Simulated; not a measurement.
This ZnF₂ structure is the end of a relaxation. The cell was relaxed from a distorted copy of a database structure.

These are results of DFT PBE, scalar-relativistic, plane waves, PAW, not measurements. Cutoff 420 eV, Γ-centred mesh, Gaussian smearing, no spin polarisation.

```xyz
6
Lattice="4.7994 0.0000 0.0000 0.0000 4.7994 0.0000 0.0000 0.0000 3.1763" Properties=species:S:1:pos:R:3 pbc="T T T"
Zn    0.0000    0.0000    0.0000
Zn    2.3997    2.3997    1.5881
F     3.3390    1.4604    0.0000
F     3.8601    3.8601    1.5881
F     1.4604    3.3390    0.0000
F     0.9393    0.9393    1.5881
```

The zero of energy is the elements' standard structures at the same level (F₂ as a molecule); no fitted shifts are applied.

**Question.** What space group does it have?

**Answer.** P4_2/mnm (No. 136), the rutile type. Conventional cell: a = 4.799 Å, c = 3.176 Å. Zn is surrounded by 6 F at 2.07 Å; F has 3 Zn at 2.07 Å.

**Question.** How far does it lie from the elements in energy?

**Answer.** −2.293 eV/atom. A negative formation energy is needed for stability but isn't enough: competing phases decide.

**Question.** Is it a metal?

**Answer.** No, the gap on the 6×6×8 mesh is 3.52 eV.

The last run used a 6×6×8 mesh (in the run's order of axes) for its 6-atom cell and Gaussian smearing of 0.02 eV. Kohn–Sham gaps at this level usually fall short of measured ones. A structure relaxed within its symmetry needn't be a true minimum.

Wall times with 6 atoms in the input, where recorded: PBE single point, 14 s; PBE cell relaxation (2 runs), 64 s to 2.1 min each. They ran on one thread of Intel Xeon at 2.5 GHz (Skylake/Cascade Lake). Launch command: `dft run input.yaml --threads 1 --pin off --max-ram 2560MiB --backend cpu --events-out ev --progress --plain --runs-dir out`. This isn't a like-for-like benchmark. The hosts were shared, and the program was a development build.
